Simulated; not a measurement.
**Harmonic thermodynamics of SiGe**

Theory: DFT PBE, scalar-relativistic, plane waves, PAW. Plane waves to 420 eV; Γ-centred k mesh 12×12×4; fixed occupations. No spin polarisation. Phonons by linear response, acoustic sum rule imposed.

Equilibrium structure at this level:
```cif
data_structure
_symmetry_space_group_name_H-M 'P 1'
_symmetry_Int_Tables_number 1
_cell_length_a 3.9506
_cell_length_b 3.9506
_cell_length_c 12.9733
_cell_angle_alpha 90.000
_cell_angle_beta 90.000
_cell_angle_gamma 120.000
_cell_volume 175.35
loop_
_atom_site_label
_atom_site_type_symbol
_atom_site_fract_x
_atom_site_fract_y
_atom_site_fract_z
_atom_site_occupancy
Si1 Si 0.66667 0.33333 0.84408 1
Si2 Si 0.33333 0.66667 0.34408 1
Si3 Si 0.00000 0.00000 0.59325 1
Si4 Si 0.00000 0.00000 0.09326 1
Ge1 Ge 0.66667 0.33333 0.65587 1
Ge2 Ge 0.33333 0.66667 0.15587 1
Ge3 Ge 0.00000 0.00000 0.40679 1
Ge4 Ge 0.00000 0.00000 0.90679 1
```

The cell was found from a structure generator's guess, not taken from experiment. The q mesh is coarse, so values between its points are rough.

Force constants from linear response on a 2×2×1 q mesh, interpolated to a fine mesh.

(1) Give the zero-point energy per atom.

(2) How large are the vibrational entropy and heat capacity at 300 K?

(3) Tabulate them against temperature.

Results:

(1) 46.8 meV.

(2) S = 3.18 k_B and C_V = 2.60 k_B per atom, 87 % of the Dulong–Petit value.

(3)
| T (K) | F_vib (meV/atom) | S (k_B/atom) | C_V (k_B/atom) |
| --- | --- | --- | --- |
| 100 | 43.7 | 0.95 | 1.32 |
| 200 | 30.0 | 2.19 | 2.23 |
| 300 | 6.6 | 3.18 | 2.60 |
| 400 | -24.2 | 3.95 | 2.76 |
| 500 | -61.1 | 4.58 | 2.84 |
| 600 | -102.8 | 5.10 | 2.89 |
| 700 | -148.8 | 5.55 | 2.92 |
| 800 | -198.3 | 5.94 | 2.94 |
| 900 | -251.0 | 6.29 | 2.95 |
| 1000 | -306.6 | 6.60 | 2.96 |

The PBE phonon run behind this needed 22 min (wall time) on 4 threads of Arm Neoverse V1, with a peak memory of 5 GiB. Launch command: `dft run input.yaml --threads 4 --pin off --max-ram 8192MiB --backend cpu --events-out ev --progress --plain --runs-dir out`. The host was shared with other jobs. The program was a development build.
